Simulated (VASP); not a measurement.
# GaN in VASP: single point with r2SCAN+rVV10

Aim: the single point of GaN with r2SCAN+rVV10.

Everything below comes from runs of VASP 6.6.1. Logs are shortened: lines on timing, memory, paths and dates and some standing lists are left out, and cuts for length are marked.

**1. The structure**

The cell holds a slab with vacuum, 2 atoms: a = 3.238 Å, b = 3.238 Å, c = 21.560 Å, α = 90.00°, β = 90.00°, γ = 120.00°.

The cell was built by a generator and needn't be a form met in nature.

**2. Single point, r2SCAN+rVV10**

POSCAR

```
GaN
1.0
    3.2384901340      0.0000000000      0.0000000000
   -1.6192450670      2.8046147259      0.0000000000
    0.0000000000      0.0000000000     21.5600000000
Ga N
1 1
Direct
    0.0000000000      0.0000000000      0.6539774505
    0.3333333333      0.6666666667      0.6544660451
```

INCAR.step1

```
SYSTEM = GaN
PREC = Accurate
ENCUT = 520
ISMEAR = 0
SIGMA = 0.04
LREAL = .False.
LASPH = .True.
NELM = 100
LDIPOL = .True.
IDIPOL = 3
DIPOL = 0.5 0.5 0.654
NBANDS = 16
GGA = PE
ALGO = Normal
EDIFF = 1E-4
LWAVE = .True.
LCHARG = .False.
```

INCAR.step2

```
SYSTEM = GaN
PREC = Accurate
ENCUT = 520
EDIFF = 1E-7
ISMEAR = 0
SIGMA = 0.04
LREAL = .False.
LASPH = .True.
NELM = 100
ALGO = Normal
ISIF = 2
LWAVE = .False.
LCHARG = .False.
LDIPOL = .True.
IDIPOL = 3
DIPOL = 0.5 0.5 0.654
METAGGA = R2SCAN
LMIXTAU = .True.
LUSE_VDW = .True.
IVDW_NL = 2
BPARAM = 11.95
CPARAM = 0.0093
NBANDS = 16
ISTART = 1
```

KPOINTS

```
regular mesh
0
Gamma
  12 12 1
  0 0 0
```

Potentials or basis: VASP PAW PBE potentials, release 64 (Ga_d, N).

Run with:

```console
$ cat potpaw_PBE.64/Ga_d/POTCAR potpaw_PBE.64/N/POTCAR > POTCAR
$ cp INCAR.step1 INCAR
$ mpirun -np 1 vasp_std > vasp.out
$ cp INCAR.step2 INCAR
$ mpirun -np 1 vasp_std > vasp.out
```

OUTCAR:

```text
SYSTEM = GaN
   PREC = Accurate
   ENCUT = 520
   EDIFF = 1E-7
   ISMEAR = 0
   LREAL = .False.
   LASPH = .True.
   NELM = 100
   ISIF = 2
   METAGGA = R2SCAN
   IVDW_NL = 2
   BPARAM = 11.95
   ISTART = 1

 ion  position               nearest neighbor table
   1  0.000  0.000  0.654-   2 1.87   2 1.87   2 1.87
   2  0.333  0.667  0.654-   1 1.87   1 1.87   1 1.87

  LATTYP: Found a hexagonal cell.
 ALAT       =     3.2384901340
 C/A-ratio  =     6.6574234004

  Lattice vectors:

 A1 = (   3.2384901340,   0.0000000000,   0.0000000000)
 A2 = (  -1.6192450670,   2.8046147259,   0.0000000000)
 A3 = (   0.0000000000,   0.0000000000,  21.5600000000)

Analysis of symmetry for initial positions (statically):
=====================================================================
 Subroutine PRICEL returns:
 Original cell was already a primitive cell.

 Routine SETGRP: Setting up the symmetry group for a
 hexagonal supercell.

 Subroutine GETGRP returns: Found  6 space group operations
 (whereof  6 operations were pure point group operations)
 out of a pool of 24 trial point group operations.

The static configuration has the point symmetry C_3v.

Analysis of symmetry for dynamics (positions and initial velocities):
=====================================================================
 Subroutine PRICEL returns:
 Original cell was already a primitive cell.

 Routine SETGRP: Setting up the symmetry group for a
 hexagonal supercell.

 Subroutine GETGRP returns: Found  6 space group operations
 (whereof  6 operations were pure point group operations)
 out of a pool of 24 trial point group operations.

The dynamic configuration has the point symmetry C_3v.

 Subroutine INISYM returns: Found  6 space group operations
 (whereof  6 operations are pure point group operations),
 and found     1 'primitive' translations

----------------------------------------------------------------------------------------

                                     Primitive cell

  volume of cell :     195.8234

  direct lattice vectors                    reciprocal lattice vectors
     3.238490134  0.000000000  0.000000000     0.308785872  0.178277606  0.000000000
    -1.619245067  2.804614726  0.000000000     0.000000000  0.356555213  0.000000000
     0.000000000  0.000000000 21.560000000     0.000000000  0.000000000  0.046382189

  length of vectors
     3.238490134  3.238490134 21.560000000     0.356555213  0.356555213  0.046382189

  position of ions in fractional coordinates (direct lattice)
     0.000000000  0.000000000  0.653977451
     0.333333333  0.666666667  0.654466045

  ion indices of the primitive-cell ions
   primitive index   ion index
                 1           1
                 2           2

----------------------------------------------------------------------------------------

 KPOINTS: regular mesh

Automatic generation of k-mesh.
 Grid dimensions read from file:
 generate k-points for:   12   12    1

 Generating k-lattice:

  Cartesian coordinates                     Fractional coordinates (reciprocal lattice)
     0.025732156  0.014856467  0.000000000     0.083333333  0.000000000  0.000000000
     0.000000000  0.029712934  0.000000000     0.000000000  0.083333333  0.000000000
     0.000000000  0.000000000  0.046382189     0.000000000  0.000000000  1.000000000

  Length of vectors
     0.029712934  0.029712934  0.046382189

  Shift w.r.t. Gamma in fractional coordinates (k-lattice)
     0.000000000  0.000000000  0.000000000

 Subroutine IBZKPT returns following result:
 ===========================================

 Found     19 irreducible k-points:

 Following reciprocal coordinates:
            Coordinates               Weight
  0.000000  0.000000  0.000000      1.000000
  0.083333 -0.000000  0.000000      6.000000
  0.166667  0.000000  0.000000      6.000000
  0.250000 -0.000000  0.000000      6.000000
  0.333333 -0.000000  0.000000      6.000000
  0.416667 -0.000000  0.000000      6.000000
[... 11 lines left out ...]
  0.333333  0.250000  0.000000     12.000000
  0.333333  0.333333  0.000000      2.000000
   k-points           NKPTS =     19   k-points in BZ     NKDIM =     19   number of bands    NBANDS=     16
   number of dos      NEDOS =    301   number of ions     NIONS =      2
   total plane-waves  NPLWV =  92160
   dimension x,y,z NGX =    24 NGY =   24 NGZ =  160
   dimension x,y,z NGXF=    48 NGYF=   48 NGZF=  320
   ions per type =               1   1
   NGX,Y,Z   is equivalent  to a cutoff of  12.32, 12.32, 12.34 a.u.
   NGXF,Y,Z  is equivalent  to a cutoff of  24.64, 24.64, 24.67 a.u.
 SYSTEM =  GaN
   PREC   = accura    normal or accurate (medium, high low for compatibility)
   ISTART =      1    job   : 0-new  1-cont  2-samecut
   ICHARG =      0    charge: 1-file 2-atom 10-const
   ISPIN  =      1    spin polarized calculation?
   LNONCOLLINEAR =      F non collinear calculations
   LSORBIT =      F    spin-orbit coupling
   LASPH  =      T    aspherical Exc in radial PAW
   ENCUT  =  520.0 eV  38.22 Ry    6.18 a.u.   6.02  6.02 40.09*2*pi/ulx,y,z
   NELM   =    100;   NELMIN=  2; NELMDL=  0     # of ELM steps
   EDIFF  = 0.1E-06   stopping-criterion for ELM
   LREAL  =      F    real-space projection
   EDIFFG = 0.1E-05   stopping-criterion for IOM
   NSW    =      0    number of steps for IOM
   IBRION =     -1    ionic relax: 0-MD 1-quasi-New 2-CG
   NFREE  =      0    steps in history (QN), initial steepest desc. (CG)
   ISIF   =      2    stress and relaxation
   ISYM   =      2    0-nonsym 1-usesym 2-fastsym
   POTIM  = 0.5000    time-step for ionic-motion
   TEBEG  =    0.0;   TEEND  =   0.0 temperature during run
   PSTRESS=    0.0 pullay stress
   NELECT =      18.0000    total number of electrons
   NUPDOWN=      -1.0000    fix difference up-down
   EMIN   =  10.00;   EMAX   =-10.00  energy-range for DOS
   EFERMI =   0.00;   METHOD = LEGACY
   ISMEAR =     0;   SIGMA  =   0.04  broadening in eV -4-tet -1-fermi 0-gaus
   EFERMI_NEDOS =   21; number of points for ismear=-14 and -15
   IALGO  =     38    algorithm
   IMIX   =      4    mixing-type and parameters
     AMIX     =   0.40;   BMIX     =  1.00
     AMIX_MAG =   1.60;   BMIX_MAG =  1.00
  volume/ion in A,a.u.               =      97.91       660.74
  Fermi-wavevector in a.u.,A,eV,Ry     =   0.738829  1.396185  7.426996  0.545869
  Thomas-Fermi vector in A             =   1.832846
   LORBIT       =      0    0 simple, 1 ext, 2 COOP (PROOUT), +10 PAW based schemes
   METAGGA = R2SCAN    functional components
   LHFCALC =     F    Hartree Fock is set to
   AEXX    =    0.0000 exact exchange contribution
   IVDW_NL    =     2    kernel type
   BPARAM     =11.9500
   IVDW    =     0    specifies the selected vdW correction
   LEPSILON=     F    determine dielectric tensor
   LRPA    =     F    only Hartree local field effects (RPA)
 non-spin polarized calculation
 Gauss-broadening in eV      SIGMA  =   0.04
  energy-cutoff  :      520.00
  volume of cell :      195.82
 maximum number of plane-waves:      5352
   NGX = 13   NGY = 13   NGZ = 81

 number of electron      17.9999990 magnetization

 dipolmoment           0.000000      0.000000      0.003241 electrons x Angstroem

 Free energy of the ion-electron system (eV)
  ---------------------------------------------------
  ext. energy  EPLUGINS =         0.00000000
  ---------------------------------------------------
  free energy    TOTEN  =       -20.26651407 eV

  energy without entropy =      -20.26651407  energy(sigma->0) =      -20.26651407

 E-fermi :  -4.1948     XC(G=0):  -2.0316

 val. band max:       -4.3729340119   @ k =   0.3333   0.3333   0.0000
 cond. band min:      -1.9749579319   @ k =   0.0000   0.0000   0.0000
 fundamental gap:      2.3979760800
 Fermi energy:        -4.1947737107

 k-point     1 :       0.0000    0.0000    0.0000
  band No.  band energies     occupation
      1     -20.2101      2.00000
      2     -18.0916      2.00000
      3     -18.0916      2.00000
      4     -17.8564      2.00000
      5     -17.8563      2.00000
      6     -17.2494      2.00000
[... 8 lines left out ...]
     15       3.0403      0.00000
     16       3.4478      0.00000

 k-point     2 :       0.0833   -0.0000    0.0000
  band No.  band energies     occupation
      1     -20.1580      2.00000
      2     -18.0951      2.00000
      3     -18.0727      2.00000
      4     -17.8645      2.00000
      5     -17.8575      2.00000
      6     -17.2132      2.00000
[... 8 lines left out ...]
     15       3.1922      0.00000
     16       3.5151      0.00000

 k-point     3 :       0.1667    0.0000    0.0000
  band No.  band energies     occupation
      1     -20.0191      2.00000
      2     -18.0983      2.00000
      3     -18.0202      2.00000
      4     -17.8865      2.00000
      5     -17.8608      2.00000
      6     -17.1006      2.00000
[... 8 lines left out ...]
     15       3.6191      0.00000
     16       3.7074      0.00000

 k-point     4 :       0.2500   -0.0000    0.0000
  band No.  band energies     occupation
      1     -19.8417      2.00000
      2     -18.0880      2.00000
      3     -17.9466      2.00000
      4     -17.9159      2.00000
      5     -17.8652      2.00000
      6     -16.9005      2.00000
[... 8 lines left out ...]
     15       4.0545      0.00000
     16       4.1580      0.00000
[... 229 lines left out ...]
 k-point    17 :       0.2500    0.2500    0.0000
  band No.  band energies     occupation
      1     -19.5387      2.00000
      2     -18.0769      2.00000
      3     -17.9553      2.00000
      4     -17.8914      2.00000
      5     -17.8103      2.00000
      6     -16.1525      2.00000
[... 8 lines left out ...]
     15       5.6315      0.00000
     16       5.6909      0.00000

 k-point    18 :       0.3333    0.2500    0.0000
  band No.  band energies     occupation
      1     -19.4916      2.00000
      2     -18.0702      2.00000
      3     -17.9592      2.00000
      4     -17.8992      2.00000
      5     -17.7969      2.00000
      6     -15.9330      2.00000
[... 8 lines left out ...]
     15       6.4315      0.00000
     16       6.6016      0.00000

 k-point    19 :       0.3333    0.3333    0.0000
  band No.  band energies     occupation
      1     -19.4725      2.00000
      2     -18.0731      2.00000
      3     -17.9572      2.00000
      4     -17.9054      2.00000
      5     -17.7955      2.00000
      6     -15.8422      2.00000
[... 8 lines left out ...]
     15       7.3028      0.00000
     16       7.5240      0.00000

------------------------ aborting loop because EDIFF is reached ----------------------------------------

 vacuum level on the upper side and lower side of the slab       (xc-potential included)         0.085         0.023

  FORCE on cell =-STRESS in cart. coord.  units (eV):
  Direction    XX          YY          ZZ          XY          YZ          ZX
  --------------------------------------------------------------------------------------
  -------------------------------------------------------------------------------------
  Total       -1.8627606     -1.8627606     -0.0222982      0.0000000      0.0000000     -0.0000000
  in kB      -15.2406353    -15.2406353     -0.1824381      0.0000000      0.0000000     -0.0000000
  external PRESSURE =     -10.2212362 kB  Pullay stress =       0.0000000 kB

 VOLUME and BASIS-vectors are now :
 -----------------------------------------------------------------------------
  energy-cutoff  :      520.00
  volume of cell :      195.82
      direct lattice vectors                 reciprocal lattice vectors
     3.238490134  0.000000000  0.000000000     0.308785872  0.178277606  0.000000000
    -1.619245067  2.804614726  0.000000000     0.000000000  0.356555213  0.000000000
     0.000000000  0.000000000 21.560000000     0.000000000  0.000000000  0.046382189

 POSITION                                       TOTAL-FORCE (eV/Angst)
 -----------------------------------------------------------------------------------
      0.00000      0.00000     14.09975         0.000000     -0.000000      0.028921
     -0.00000      1.86974     14.11029        -0.000000      0.000000     -0.028921
 -----------------------------------------------------------------------------------
    total drift:                                0.000021     -0.000011     -0.033660

  FREE ENERGIE OF THE ION-ELECTRON SYSTEM (eV)
  ---------------------------------------------------
  free  energy   TOTEN  =       -20.2665140743 eV

  energy  without entropy=      -20.2665140743  energy(sigma->0) =      -20.26651407

 vacuum level on the upper side and lower side of the slab         1.280         1.215
```

It took 8.6 min on 1 thread of Intel Xeon Platinum 8259CL at 2.50GHz (Skylake/Cascade Lake), shared host; peak memory 0.67 GiB.

What came out:

```yaml
Free_energy: -20.2665 eV
Largest_force: 0.029 eV/Å
Band_gap_on_the_k_mesh: 2.40 eV, indirect (least direct gap 2.69 eV)
```

Forces on the atoms (eV/Å):
```
Ga   0.000  0.000  0.029
N    0.000  0.000 -0.029
```

Caveat: the PAW data sets were made with another functional, which shifts forces and pressure a little. r2SCAN opens gaps a little over a GGA but as a rule still falls short of measured ones.
